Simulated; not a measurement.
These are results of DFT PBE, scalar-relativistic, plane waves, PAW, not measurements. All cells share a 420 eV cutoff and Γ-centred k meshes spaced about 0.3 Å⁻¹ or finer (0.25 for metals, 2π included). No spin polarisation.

All energies are static (0 K, no zero-point motion).

Two forms of BaHf2O4 were relaxed alike.

A.

```yaml
crystal:
  lattice:
    - [2.16226, -6.57244, 0.00000]
    - [2.16226, 6.57244, 0.00000]
    - [0.00000, 0.00000, 3.97583]
  atoms:
    - { symbol: Ba, position: [0.00000, 0.00000, 0.00000] }
    - { symbol: Hf, position: [0.33224, 0.66776, 0.50000] }
    - { symbol: Hf, position: [0.66776, 0.33224, 0.50000] }
    - { symbol: O, position: [0.16938, 0.83062, 0.50000] }
    - { symbol: O, position: [0.36732, 0.63268, 0.00000] }
    - { symbol: O, position: [0.83062, 0.16938, 0.50000] }
    - { symbol: O, position: [0.63268, 0.36732, 0.00000] }
```

B.

```yaml
crystal:
  lattice:
    - [1.72129, -5.30713, 0.00000]
    - [1.72129, 5.30713, 0.00000]
    - [0.00000, 0.00000, 10.82944]
  atoms:
    - { symbol: Ba, position: [0.38622, 0.61378, 0.25000] }
    - { symbol: Ba, position: [0.61378, 0.38622, 0.75000] }
    - { symbol: Hf, position: [0.87569, 0.12431, 0.56161] }
    - { symbol: Hf, position: [0.87569, 0.12431, 0.93839] }
    - { symbol: Hf, position: [0.12431, 0.87569, 0.43839] }
    - { symbol: Hf, position: [0.12431, 0.87569, 0.06161] }
    - { symbol: O, position: [0.91708, 0.08292, 0.75000] }
    - { symbol: O, position: [0.08292, 0.91708, 0.25000] }
    - { symbol: O, position: [0.50000, 0.50000, 0.00000] }
    - { symbol: O, position: [0.50000, 0.50000, 0.50000] }
    - { symbol: O, position: [0.75053, 0.24947, 0.09566] }
    - { symbol: O, position: [0.24947, 0.75053, 0.59566] }
    - { symbol: O, position: [0.24947, 0.75053, 0.90434] }
    - { symbol: O, position: [0.75053, 0.24947, 0.40434] }
```

Question: Which form is favoured at zero pressure, and by what margin per atom?

Answer: A is lower, by 66 meV/atom. A has space group Cmmm (No. 65), 16.1 Å³/atom and no gap on its mesh; B has space group Cmcm (No. 63), 14.1 Å³/atom and no gap. Counting O atoms around Ba and Hf (those within 1.25 times the shortest such distance or 1.15 times the sum of covalent radii, 1.27 where that leaves under three), A has Ba 8, Hf 5 and B has Ba 9, Hf 6. The lower one is the more open, so pressure narrows the difference. In A, around Ba lie 4 O at 2.78 Å, 4 O at 2.98 Å and 8 Hf at 3.67 Å; around Hf lie 5 O at 2.04–2.16 Å, 2 Hf at 3.06 Å and 4 Ba at 3.67 Å; O on its first site has 3 Hf at 2.14–2.16 Å, 6 O at 2.98–3.03 Å and 2 Ba at 2.98 Å; 1 more site not described. In B, Ba is surrounded by 6 O at 2.71–2.80 Å, 2 O at 2.96 Å, 1 O at 3.22 Å, 2 Ba at 3.44 Å, 2 Hf at 3.45 Å and 8 Hf at 3.68–3.79 Å; Hf has 6 O at 2.09–2.27 Å, 1 Hf at 2.96 Å, 4 Hf at 3.44 Å, 1 Ba at 3.45 Å and 4 Ba at 3.68–3.79 Å; O on a site of symmetry m2m is surrounded by 2 Hf at 2.09 Å and 2 Ba at 2.71 Å; 2 more sites not described. Both come from trial cells of a structure search.

Spin–orbit coupling, which can matter for Hf, is left out. Cells relaxed within their symmetry can be saddle points.

Wall time of the runs, where recorded: PBE phonon run, 7 min on 3 threads; PBE cell relaxation (2 runs, 7 to 14 atoms), 4.9 to 14 min each on one thread. They ran on Intel Xeon Platinum 8259CL (Skylake/Cascade Lake). Launch command of the longest: `dft run input.yaml --threads 1 --pin off --max-ram 2560MiB --backend cpu --events-out ev --progress --plain --runs-dir out`. This isn't a like-for-like benchmark. The hosts were shared, and the program was a development build.
